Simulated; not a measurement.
Recipe of this trial structure of Si: random cell by space group and Wyckoff sites (P6/mmm, No. 191). The dimensions are guesses.

```yaml
crystal:
  lattice:
    - [4.13062, 0.00000, 0.00000]
    - [-2.06531, 3.57723, 0.00000]
    - [0.00000, 0.00000, 4.25097]
  atoms:
    - { symbol: Si, position: [0.00000, 0.00000, 0.25422] }
    - { symbol: Si, position: [0.00000, 0.00000, 0.74578] }
```

The calculation used DFT PBE, scalar-relativistic, plane waves, PAW. Cutoff 420 eV, Gaussian smearing, Γ-centred meshes. Cell and atoms relax first on a coarse mesh and then on a finer one. In between, the cell is made exact in the group found at 0.06 Å. In metals the finer mesh still leaves noise of several meV/atom or more. The steps can't lower the symmetry of their start. No spin polarisation.

A guess keeps its type if space group and coordination stay and the shape of the cell changes little (axis ratios within about 15 %, angles within 6°); the volume may change.

Problem. Does this structure survive the relaxation?

Solution. It doesn't keep its type. The symmetry stays P6/mmm (No. 191). The end has the simple hexagonal type. The volume per atom shrinks by 51.9 %, from 31.4 to 15.1 Å³. The shortest distance goes from 2.09 Å (Si–Si) to 2.49 Å (Si–Si). The ratio c/a of the conventional cell changes by a factor of 0.91. Counting neighbours within 15 % of an atom's shortest distance, the start has Si 2 and the end Si 8. In detail, at the end Si has 2 Si at 2.49 Å and 6 Si at 2.65 Å.

```yaml
crystal:
  lattice:
    - [2.64788, 0.00000, 0.00000]
    - [-1.32394, 2.29313, 0.00000]
    - [0.00000, 0.00000, 2.48740]
  atoms:
    - { symbol: Si, position: [0.00000, 0.00000, 0.50000] }
```

Energies count from the standard state of Si at the same level.

Problem. At what energy does it end?

Solution. +0.31 eV/atom. So it is a metastable form at best.

The last run used a 24×24×22 mesh (in the run's order of axes) for its 1-atom cell and Gaussian smearing of 0.10 eV. A structure relaxed within its symmetry needn't be a true minimum. Another cell of Si relaxed alike, in I4/mmm, lies 21 meV/atom lower, so this cell isn't the stable form at this level.

Wall-clock times, where recorded: PBE single point (2 atoms), 0.94 s; PBE cell relaxation (4 runs), 4 to 86 s each. They ran on one thread of Arm Neoverse V1 or Intel Xeon Platinum 8259CL (Skylake/Cascade Lake). Launch command: `dft run input.yaml --threads 1 --pin off --max-ram 2048MiB --backend cpu --events-out ev --progress --plain --runs-dir out`. Each time covers all that its run computed. The hosts were shared, so the times are rough. The program was a development build.
